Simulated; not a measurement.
Method: DFT PBE, scalar-relativistic, plane waves, PAW. Plane waves to 420 eV, a 6×6×2 mesh through Γ for the 12-atom cell and 0.02 eV Gaussian smearing; no spin polarisation.

Formation energies are uncorrected and count from the elements' standard states at the same level.

Question: Find a candidate trigonal semiconductor that holds Al and 2 more elements, with a gap near 0.7 eV, a formation energy near −0.15 eV/atom and about 31 Å³ per atom, in a cell of 12 atoms. Its symmetry should be P3m1 (No. 156).

Answer: Al5InSb6, space group P3m1 (No. 156). Al on its first site has 4 Sb at 2.70–2.71 Å; Al on its second site is surrounded by 4 Sb at 2.70–2.71 Å; In is surrounded by 4 Sb at 2.79–2.86 Å; around Sb on its first site lie 4 Al at 2.70–2.71 Å; 8 more sites not described.

```cif
data_structure
_symmetry_space_group_name_H-M 'P 1'
_symmetry_Int_Tables_number 1
_cell_length_a 4.4495
_cell_length_b 4.4495
_cell_length_c 21.7912
_cell_angle_alpha 90.000
_cell_angle_beta 90.000
_cell_angle_gamma 120.000
_cell_volume 373.63
loop_
_atom_site_label
_atom_site_type_symbol
_atom_site_fract_x
_atom_site_fract_y
_atom_site_fract_z
_atom_site_occupancy
Al1 Al 0.00000 0.00000 0.99736 1
Al2 Al 0.33333 0.66667 0.83342 1
Al3 Al 0.66667 0.33333 0.66947 1
Al4 Al 0.00000 0.00000 0.50563 1
Al5 Al 0.66667 0.33333 0.16145 1
In1 In 0.33333 0.66667 0.33232 1
Sb1 Sb 0.00000 0.00000 0.87360 1
Sb2 Sb 0.33333 0.66667 0.70968 1
Sb3 Sb 0.66667 0.33333 0.54567 1
Sb4 Sb 0.00000 0.00000 0.38259 1
Sb5 Sb 0.33333 0.66667 0.20122 1
Sb6 Sb 0.66667 0.33333 0.03758 1
```

The volume per atom is 31.14 Å³, the density is 4.36 g/cm³ and the formation energy is −0.151 eV/atom. The gap on the 6×6×2 mesh of the 12-atom cell is 0.68 eV.

It was reached by relaxing an invented guess, and it needn't be the stable form of this composition. Other answers may fit too; this one was computed.

Spin–orbit coupling, which can matter for Sb, is left out. Kohn–Sham gaps at this level usually fall short of measured ones. The missing spin–orbit coupling can work the other way here. Symmetry constrained the relaxation, so the result can be a saddle point.

Wall time of the runs with 12 atoms in the input, where recorded: PBE single point, 4.9 s; PBE cell relaxation, 24 s. They ran on 4 threads of Arm Neoverse V1. Launch command: `dft run input.yaml --threads 4 --pin off --max-ram 8192MiB --backend cpu --events-out ev --progress --plain --runs-dir out`. Each time covers all that its run computed. The hosts were shared, so the times are rough. The program was a development build.
